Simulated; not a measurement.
Computed with DFT PBE, scalar-relativistic, plane waves, PAW. Settings: cutoff 420 eV, Γ-centred meshes spaced at most about 0.3 Å⁻¹, and about 0.25 Å⁻¹ or finer for metals (2π included), Gaussian smearing. Spin is collinear.

All energies are static (0 K, no zero-point motion).

Question: Which of these relaxed structures of Al3CrN4 is the lowest in energy?
A.
(parallel moments up to 2.2 μB)
```xyz
8
Lattice="4.4362 0.0000 0.0000 0.0000 4.4362 0.0000 0.0000 0.0000 4.4362" Properties=species:S:1:pos:R:3 pbc="T T T"
Al    0.0000    2.2181    2.2181
Al    2.2181    0.0000    2.2181
Al    2.2181    2.2181    0.0000
Cr    0.0000    0.0000    0.0000
N     1.1281    1.1281    3.3081
N     1.1281    3.3081    1.1281
N     3.3081    1.1281    1.1281
N     3.3081    3.3081    3.3081
```

B.
(parallel moments up to 2.3 μB)
```xyz
8
Lattice="2.9020 0.0000 0.0000 0.0000 2.9020 0.0000 0.0000 0.0000 8.1962" Properties=species:S:1:pos:R:3 pbc="T T T"
Al    0.0000    0.0000    0.0000
Al    1.4510    1.4510    2.0407
Al    1.4510    1.4510    6.1556
Cr    0.0000    0.0000    4.0981
N     0.0000    0.0000    2.0184
N     1.4510    1.4510    4.0981
N     0.0000    0.0000    6.1779
N     1.4510    1.4510    0.0000
```

Answer: B. The other, A, lies 16 meV/atom higher. Forms: B P4/mmm; A P-43m. Counting N atoms around Al and Cr (those within 1.25 times the shortest such distance or 1.15 times the sum of covalent radii, 1.27 where that leaves under three): B has Al 6, Cr 6; A has Al 4, Cr 4. Both come from invented guesses.

For metals, differences of a few meV/atom aren't resolved. Another magnetic order may lie lower. Cells relaxed within their symmetry can be saddle points. Some types were kept out of the candidates beforehand, so the set may lack a known form.
